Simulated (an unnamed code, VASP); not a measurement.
# One calculation of Ge3S4, two programs

```
CELL_PARAMETERS angstrom
5.50690 0.00000 0.00000
0.00000 5.50690 0.00000
0.00000 0.00000 5.50690
ATOMIC_POSITIONS crystal
Ge 0.00000 0.00000 0.50000
Ge 0.50000 0.00000 0.00000
Ge 0.00000 0.50000 0.00000
S 0.28429 0.71571 0.28429
S 0.71571 0.28429 0.28429
S 0.28429 0.28429 0.71571
S 0.71571 0.71571 0.71571
```

Change from the starting cell: species swapped into the Sn3As4 type (P-43m, No. 215).

Alike in both runs: task relaxation of cell and atoms; functional PBE; k mesh 8 × 8 × 8; occupations gaussian, width 0.1 eV; no spin polarisation.

|  | VASP | unnamed code |
| --- | --- | --- |
| version | VASP 6.6.1 | unnamed code |
| potentials or method | VASP PAW PBE potentials, release 64 (Ge_d, S) | scalar-relativistic, plane waves, PAW |
| plane-wave cutoff (eV) | 600 | 420 |
| valence electrons in the cell | 66 | 66 |

VASP gave:

* gap on the k mesh at the Fermi level, each at its own relaxed structure (eV): none
* relaxed volume (Å³/atom): 27.72
* relaxed cell length with the largest relative difference (Å): 5.789
* energy change over the relaxation (meV/atom): -68

Task: Which values does the unnamed code return?

Result: gap on the k mesh at the Fermi level, each at its own relaxed structure (eV): none; relaxed volume (Å³/atom): 27.72; relaxed cell length with the largest relative difference (Å): 5.790; energy change over the relaxation (meV/atom): -69.

A gap of «none» marks a metal or a gap that the smearing closes.

Caveats: the volume moved by over 15 % (VASP).

Cost of the runs:

- unnamed code: 282 s of wall time on 1 thread of an Arm Neoverse N1, started by `dft run input.yaml --threads 1 --pin off --max-ram 2048MiB --backend cpu --events-out ev --progress --plain --runs-dir out`.

Each time is that of a single run on a host shared with other jobs, which can slow it. The unnamed code's time covers its whole relaxation, of 6 steps. The unnamed code was a development build.
